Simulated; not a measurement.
**Two states of RbVF$_{3}$**

```
Rb F V
1.0
     4.21266   -0.02244    0.01266
    -0.02244    4.08299   -0.05695
     0.01266   -0.05695    4.14623
Rb F V
1 3 1
Direct
  0.94693 0.99073 0.00558
  0.52759 0.46793 0.95485
  0.95615 0.48285 0.54216
  0.51359 0.99148 0.48493
  0.50167 0.45998 0.50937
```

Level: PBE, with U_eff = 2.73 eV on V d (all-electron-ortho-atomic projectors); 420 eV; 4×5×4 Γ-centred mesh; tetrahedron occupations; fixed geometry.

State A: V5 up (collinear spin). State B: no moments (no spin polarisation).

Problem. Compare the two self-consistent states.

Solution. State A is lower by 563.4 meV an atom at zero smearing.

```csv
state,free energy (meV/atom),largest moment in a small sphere (μB),net moment (μB/cell),gap on mesh (eV),pressure (GPa),largest force (eV/Å)
A,0.0,2.02,3.00,2.09,13.3,4.13
B,563.4,0.00,0.00,metal,11.4,4.03
```

Origin: a strained cell with displaced atoms, so it need not be a known compound. Caveats: empty levels are not fully converged; an odd or shifted mesh can miss the band edges, so this level's true gap may be smaller; atoms or cell far from equilibrium; forces and stress under tetrahedra may miss the slope of the energy; odd electron count without spin polarisation, so a magnetic state may lie lower; the k mesh is coarse if the cell is a metal.

Time and hardware: of two timed runs behind this (inputs of 5 atoms), the shorter needed 20 s of wall time and the longer 23 s, on one thread (processor not recorded). The program was a development build.
